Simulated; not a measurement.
All numbers below come from DFT PBE, scalar-relativistic, plane waves, PAW. All cells share a 420 eV cutoff and Γ-centred k meshes spaced at most about 0.3 Å⁻¹ (about 0.25 or finer for metals, 2π included). No spin polarisation.

Temperature and zero-point effects are left out.

Compare these two cells of Si2As, each relaxed at this level.

A.

```
CELL_PARAMETERS angstrom
3.28136 0.00000 0.00000
0.00000 3.28136 0.00000
0.00000 0.00000 10.15054
ATOMIC_POSITIONS crystal
Si 0.50000 0.00000 0.78408
Si 0.00000 0.50000 0.21592
Si 0.50000 0.00000 0.09750
Si 0.00000 0.50000 0.90250
As 0.50000 0.00000 0.34714
As 0.00000 0.50000 0.65287
```

B.

```
CELL_PARAMETERS angstrom
3.68650 0.00000 0.00000
-1.84325 3.19261 0.00000
0.00000 0.00000 10.44405
ATOMIC_POSITIONS crystal
Si 0.33333 0.66667 0.36186
Si 0.66667 0.33333 0.63814
Si 0.66667 0.33333 0.86186
Si 0.33333 0.66667 0.13814
As 0.00000 0.00000 0.50000
As 0.00000 0.00000 0.00000
```

Question: Which form is favoured at zero pressure, and by what margin per atom?

Answer: A is lower, by 63 meV/atom. A has space group P4/nmm (No. 129), 18.2 Å³/atom and no gap on its mesh; B has space group P6_3/mmc (No. 194), 20.5 Å³/atom and no gap. Counting As atoms around Si (those within 1.25 times the shortest such distance or 1.15 times the sum of covalent radii, 1.27 where that leaves under three; a slash parts the counts of unlike sites), A has Si 1/4 and B has Si 3. B holds Si–Si pairs (shortest 2.34 Å); in A the shortest Si–Si distance is 2.61 Å, near bonding range too. Even the lower one lies +0.45 eV/atom against the reference forms of the elements (uncorrected), so neither is stable at this level. In A, Si on its first site is surrounded by 4 Si at 2.61 Å, 4 As at 2.68 Å and 5 Si at 3.18–3.28 Å; around Si on its second site lie 1 As at 2.53 Å, 4 Si at 2.61 Å and 9 Si at 3.05–3.28 Å; around As lie 5 Si at 2.53–2.68 Å. In B, Si is surrounded by 1 Si at 2.34 Å and 3 As at 2.57 Å; around As lie 6 Si at 2.57 Å. Both come from invented guesses. The lowest form computed isn't among them: it has space group I4_1/amd (No. 141), 17.0 Å³/atom and lies 196 meV/atom below the best shown.

Weakly bound directions are ill-defined at this level, which has no dispersion term (P4/nmm), and this can change margins and order among such cells. Cells relaxed within their symmetry can be saddle points. Some types were kept out of the candidates beforehand, so the set may lack a known form.
